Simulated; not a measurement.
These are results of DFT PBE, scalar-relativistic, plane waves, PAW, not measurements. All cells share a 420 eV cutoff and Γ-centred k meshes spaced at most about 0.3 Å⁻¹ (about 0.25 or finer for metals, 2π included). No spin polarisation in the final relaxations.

Temperature and zero-point effects are left out.

Two relaxed structures of LuHO:

1.

```yaml
crystal:
  lattice:
    - [3.49523, 0.00000, 0.00000]
    - [-1.74761, 3.02695, 0.00000]
    - [0.00000, 0.00000, 2.88029]
  atoms:
    - { symbol: Lu, position: [0.00000, 0.00000, 0.50000] }
    - { symbol: H, position: [0.33333, 0.66667, 0.00000] }
    - { symbol: O, position: [0.66667, 0.33333, 0.00000] }
```

2.

```yaml
crystal:
  lattice:
    - [3.61096, 0.00000, 0.00000]
    - [-1.80548, 3.12719, 0.00000]
    - [0.00000, 0.00000, 4.79478]
  atoms:
    - { symbol: Lu, position: [0.00000, 0.00000, 0.50000] }
    - { symbol: H, position: [0.66667, 0.33333, 0.00000] }
    - { symbol: O, position: [0.66667, 0.33333, 0.50000] }
```

Task: Which would you expect to be lower, and how large is the difference?

Result: Cell 2 is lower, by 17 meV/atom. Cell 1 has space group P-6m2 (No. 187), 10.2 Å³/atom and no gap on its mesh; cell 2 has space group P-6m2 (No. 187), 18.0 Å³/atom and no gap. Counting H or O atoms around Lu (for each partner element, those within 1.25 times its shortest distance or 1.15 times the sum of covalent radii, where it is the nearest in units of that sum or under 1.3; a plus sign parts groups by distance over the sum of covalent radii), cell 1 has Lu 6+6 and cell 2 has Lu 3. Both come from invented guesses.

No dispersion correction is applied, so the spacing and binding between layers, chains or molecules are poorly described (P-6m2 at 18.0 Å³/atom), and this can change margins and order among such cells. The zero gap of P-6m2 at 18.0 Å³/atom may come from the functional, which often closes small gaps, or the cell may be a true semimetal. With hydrogen, zero-point motion can shift such differences by 10 meV/atom or more. Cells relaxed within their symmetry can be saddle points.

Of two of the runs behind this (PBE cell relaxation; inputs of 3 atoms), the shorter took 56 s of wall time and the longer 2 min, on one thread of Arm Neoverse V1. Launch command: `dft run input.yaml --threads 1 --pin off --max-ram 2048MiB --backend cpu --events-out ev --progress --plain --runs-dir out`. The hosts were shared, and the program was a development build.
